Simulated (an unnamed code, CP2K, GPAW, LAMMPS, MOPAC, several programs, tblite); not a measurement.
## What each method gives for SiGe (ordering on diamond)

SiGe, ordered on the diamond lattice (R-3m) with 4 atoms a cell, relaxed with r2SCAN in the unnamed code, was computed with several methods. The symmetry is R-3m (No. 166, trigonal); conventional cell a = 3.925 Å, c = 19.232 Å, 21.39 Å³ an atom. Si has 3 Si at 2.39 Å and 1 Ge at 2.40 Å; Ge has 1 Si at 2.40 Å and 3 Ge at 2.42 Å. Simulation only: spin-unpolarised, and no claim that this is the phase found in nature.

```
Si Ge
1.0
     1.96272    1.13318    6.41060
    -1.96272    1.13318    6.41060
     0.00000   -2.26635    6.41060
Si Ge
2 2
Cartesian
  0.0000 0.0000 3.5794
  0.0000 0.0000 15.6524
  0.0000 0.0000 13.2503
  0.0000 0.0000 5.9815
```

Gaps and times are for a single point on this cell; volume and bulk modulus come from each method's own relaxation or energy curve at fixed shape, which is too stiff where a cell has free coordinates or axes. Times are rough, from shared hosts (Arm Neoverse V1), and each method has its own mesh and cell size. A dagger marks a closed or tiny gap in a crystal that DFT finds insulating: a failure of the method or a wrong SCF state. A double dagger marks a value from a curve with shape and coordinates held. A star marks a curve whose lowest point is an end point. PM7 (MOPAC), GFN1-xTB (tblite), GFN2-xTB (tblite) treat a cluster of cells at its zone centre, which samples few k points: where these miss a band edge, the gap comes out too large for that reason alone. Gaps from k meshes are read at a limited set of points (mesh, symmetry points, PBE's band edges), so each method's own least gap may be somewhat smaller. Force fields have no electrons; where one was fitted to this phase, its volume and modulus reflect the fit. xTB and the PM methods were fitted mostly to molecules, and can miss a solid's gap by electronvolts. Minimal bases can be far off for gaps. GLLB-SC's gap includes the derivative discontinuity. d marks a direct gap, i an indirect one (no mark: not told apart), a dash a value that wasn't computed or didn't pass its checks.

| method | kind | gap (eV) | own volume (Å³/atom) | bulk modulus (GPa) | atoms computed | processor time |
| --- | --- | --- | --- | --- | --- | --- |
| SiCGe.tersoff (LAMMPS) | force field | – | 21.27 | 86‡ | 4 | – |
| light PBE (260 eV and a coarse mesh) | light plane-wave | 0.43 i | – | – | 4 | 1.6 s |
| PBE | semilocal | 0.43 i | 21.99 | 75‡ | 4 | 8.5 s |
| PBE/single zeta (GPAW) | small basis | 0.73 d | – | – | 4 | – |
| PBE/SZV (CP2K) | small basis | 1.65 d | 21.90‡ | 88‡ | 4 | – |
| GFN1-xTB (tblite) | tight binding | 0.13† | 23.53*‡ | 70*‡ | 108 | – |
| GFN2-xTB (tblite) | tight binding | 1.12 | 20.80‡ | 80‡ | 108 | – |
| r2SCAN | semilocal | 0.64 i | 21.39 | 85‡ | 4 | 21 s |
| PBE/DZVP (CP2K) | small basis | 0.40 i | 22.09‡ | 74‡ | 4 | – |
| GLLB-SC (GPAW) | model potential | 0.78 | – | – | 4 | – |
| PM7 (MOPAC) | semi-empirical | 4.20 | – | – | 108 | – |

Against r2SCAN (0.64 eV) and with closed or daggered gaps left aside, the nearest gap at the points sampled is that of PBE/single zeta (GPAW) (+0.09 eV) and the farthest that of PM7 (MOPAC) (+3.56 eV). r2SCAN is only a yardstick of convenience: semilocal gaps usually lie below measured ones, which GLLB-SC and hybrids aim to mend.

Volumes against r2SCAN's: SiCGe.tersoff (LAMMPS) -0.5 %, PBE +2.8 %.

The runs are scalar-relativistic, without spin-orbit coupling.
